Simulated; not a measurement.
Theory: DFT PBE, scalar-relativistic, plane waves, PAW. The screen uses 420 eV, coarse Γ-centred meshes (up to 0.6 Å⁻¹ on the start cell), Gaussian smearing of 0.2 eV, tolerances of 0.08 eV/Å and 0.8 GPa and 16 steps at most, with the symmetry of each start kept. No spin polarisation. Energies are free energies per atom, good to about 0.1 eV/atom between metallic cells, end volumes are rough, and groups of ends are read at 0.1 Å.

Two unrelaxed guesses for Be2Zn3Te3:

A.

```xyz
8
Lattice="3.1574 -3.2539 0.0000 3.1574 3.2539 0.0000 0.0000 0.0000 7.9482" Properties=species:S:1:pos:R:3 pbc="T T T"
Be    2.3075    0.0000    3.9741
Be    4.0074    0.0000    3.9741
Zn    3.1574    1.6673    3.9741
Zn    3.1574   -1.6673    3.9741
Zn    3.1574    0.0000    0.0000
Te    0.0000    0.0000    5.0547
Te    0.0000    0.0000    2.8936
Te    0.0000    0.0000    0.0000
```

B.

```xyz
8
Lattice="4.4011 0.0000 0.0000 0.0000 4.4011 0.0000 0.0000 0.0000 8.8860" Properties=species:S:1:pos:R:3 pbc="T T T"
Be    2.2006    2.2006    8.0930
Be    2.2006    2.2006    0.7930
Zn    2.2006    0.0000    4.4430
Zn    0.0000    2.2006    4.4430
Zn    0.0000    0.0000    0.0000
Te    2.2006    2.2006    5.5616
Te    2.2006    2.2006    3.3244
Te    0.0000    0.0000    4.4430
```

Problem. Which is lower as given, and which after relaxing?

Solution. As given, B is lower by 1.06 eV/atom. Relaxed, A is lower by 0.38 eV/atom, so the order turns round. A goes from Cmmm at 20.4 Å³/atom to Cmmm at 28.9 Å³/atom and gains 3.35 eV/atom. B goes from P4/mmm at 21.5 Å³/atom to P4/mmm at 33.8 Å³/atom and gains 1.90 eV/atom. The closest pair in A goes from Be–Be at 1.70 Å to Be–Be at 2.14 Å. The closest pair in B goes from Be–Be at 1.59 Å to Be–Be at 2.04 Å. At the end: counting Te atoms around Be and Zn (those within 1.25 times the shortest such distance or 1.15 times the sum of covalent radii; a plus sign parts nearer from farther groups; the shortest distance is added where it is long for a bond; a slash parts the counts of unlike sites), A has Be 2, Zn 2 and B has Be 1, Zn 2+4/10 from 4.9 Å. The lowest end among all the guesses of this search lies 0.23 eV/atom under the better of the two.

Spin–orbit coupling, which can matter for Te, is left out.

Of two of the runs behind this (PBE cell relaxation; inputs of 8 atoms), the shorter took 69 s of wall time and the longer 94 s, on one thread of Intel Xeon Gold 6455B (Sapphire Rapids). Launch command: `dft run input.yaml --threads 1 --pin off --max-ram 2560MiB --backend cpu --events-out ev --progress --plain --runs-dir out`. The hosts were shared, and the program was a development build.
